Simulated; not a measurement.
Relaxed bulk YbSi₂, space group P6/mmm (No. 191):

```
Yb Si
1.0
     4.00294    0.00000    0.00000
    -2.00147    3.46665    0.00000
     0.00000    0.00000    3.81271
Yb Si
1 2
Direct
  0.00000 0.00000 0.00000
  0.33333 0.66667 0.50000
  0.66667 0.33333 0.50000
```

Miller indices refer to the conventional cell of P6/mmm (No. 191), a = 4.003 Å, b = 4.003 Å, c = 3.813 Å, α = 90.00°, β = 90.00°, γ = 120.00°.

Consider the (100) slab of 12 planes, 12.7 Å thick with 15 Å of vacuum as cut; outer planes Si (top) and Si (bottom), all atoms relaxed.

These are results of DFT PBEsol, scalar-relativistic, plane waves, PAW, not measurements. Cutoff 420 eV; k points 9×9×1 on the computed 12-atom cell (Γ-centred); Gaussian smearing, width 0.10 eV; no spin polarisation. A dipole correction removes the field between periodic images along c.

The slab's inner planes relax by over 3 % too, so it holds no bulk-like region.

Q: Give the surface energy (mean of both faces).

A: 1.29 J/m².

Q: Give the work function.

A: 4.72 eV.

Q: The top two planes lie 1.156 Å apart in the bulk. How does relaxation change this?

A: The spacing becomes 1.129 Å (-2.3 %).

With no bulk-like middle, the error of these values can't be bounded. Other terminations of this plane can be more stable.

Spin-orbit coupling is left out, which matters for the bands of heavy elements. Without a Hubbard U the f levels lie too near the Fermi level, so gaps, band edges and the localisation of f electrons are unreliable. The AlB2 structure is a prototype's; whether YbSi2 takes it wasn't checked.

Worked out: the slab's 12 atoms lie 2.459 eV above the same atoms in the bulk. Shared over two faces of 15.26 Å² this is 80.6 meV/Å², and 1 eV/Å² is 16.02 J/m², which gives 1.29 J/m².

Wall times, where recorded: PBEsol cell relaxation (3 atoms), 21 s; PBEsol single point (2 runs, 3 to 12 atoms), 7.5 to 90 s each; PBEsol relaxation (12 atoms), 5.6 min. They ran on 2 threads of Arm Neoverse V1. Launch command: `dft run input.yaml --threads 2 --pin off --max-ram 5632MiB --backend cpu --events-out ev --progress --plain --runs-dir out`. This isn't a like-for-like benchmark. The hosts were shared, and the program was a development build.
